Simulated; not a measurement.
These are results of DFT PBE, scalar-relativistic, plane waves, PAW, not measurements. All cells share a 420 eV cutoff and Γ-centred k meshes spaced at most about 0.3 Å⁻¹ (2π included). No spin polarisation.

All energies are static (0 K, no zero-point motion).

Two forms of Be₃Zn₂Se₅ were relaxed alike.

A.

```cif
data_structure
_symmetry_space_group_name_H-M 'I-4m2'
_symmetry_Int_Tables_number 119
_cell_length_a 3.8009
_cell_length_b 3.8009
_cell_length_c 27.2763
_cell_angle_alpha 90.000
_cell_angle_beta 90.000
_cell_angle_gamma 90.000
_cell_volume 394.06
loop_
_atom_site_label
_atom_site_type_symbol
_atom_site_symmetry_multiplicity
_atom_site_Wyckoff_symbol
_atom_site_fract_x
_atom_site_fract_y
_atom_site_fract_z
_atom_site_occupancy
Be1 Be 2 b 0.50000 0.50000 0.00000 1
Be2 Be 4 e 0.50000 0.50000 0.20384 1
Zn1 Zn 4 e 0.50000 0.50000 0.39798 1
Se1 Se 4 f 0.50000 0.00000 0.45456 1
Se2 Se 4 f 0.00000 0.50000 0.15857 1
Se3 Se 2 d 0.50000 0.00000 0.25000 1
```

B.

```cif
data_structure
_symmetry_space_group_name_H-M 'Imm2'
_symmetry_Int_Tables_number 44
_cell_length_a 3.8062
_cell_length_b 19.1800
_cell_length_c 5.3885
_cell_angle_alpha 90.000
_cell_angle_beta 90.000
_cell_angle_gamma 90.000
_cell_volume 393.38
loop_
_atom_site_label
_atom_site_type_symbol
_atom_site_symmetry_multiplicity
_atom_site_Wyckoff_symbol
_atom_site_fract_x
_atom_site_fract_y
_atom_site_fract_z
_atom_site_occupancy
Be1 Be 4 d 0.50000 0.09261 0.49757 1
Be2 Be 2 a 0.00000 0.00000 0.99362 1
Zn1 Zn 4 d 0.50000 0.30439 0.50009 1
Se1 Se 4 d 0.50000 0.19179 0.28084 1
Se2 Se 4 d 0.50000 0.40845 0.23224 1
Se3 Se 2 b 0.50000 0.00000 0.23489 1
```

Question: Which would you expect to be lower, and how large is the difference?

Answer: They are level within the accuracy (2 meV/atom apart, with B the lower in these runs). A has Be and Zn ordered on zinc blende sites, space group I-4m2 (No. 119), 19.7 Å³/atom and a gap of 2.48 eV on its mesh; B has Be and Zn ordered on zinc blende sites, space group Imm2 (No. 44), 19.7 Å³/atom and a gap of 2.38 eV. Counting Se atoms around Be and Zn (those within 1.25 times the shortest such distance or 1.15 times the sum of covalent radii, 1.27 where that leaves under three), A and B both have Be 4, Zn 4. Both come from invented guesses. Shaken at random and relaxed again, A came back. Shaken at random and relaxed again, B came back.

Kohn–Sham gaps at this level usually fall short of measured ones.
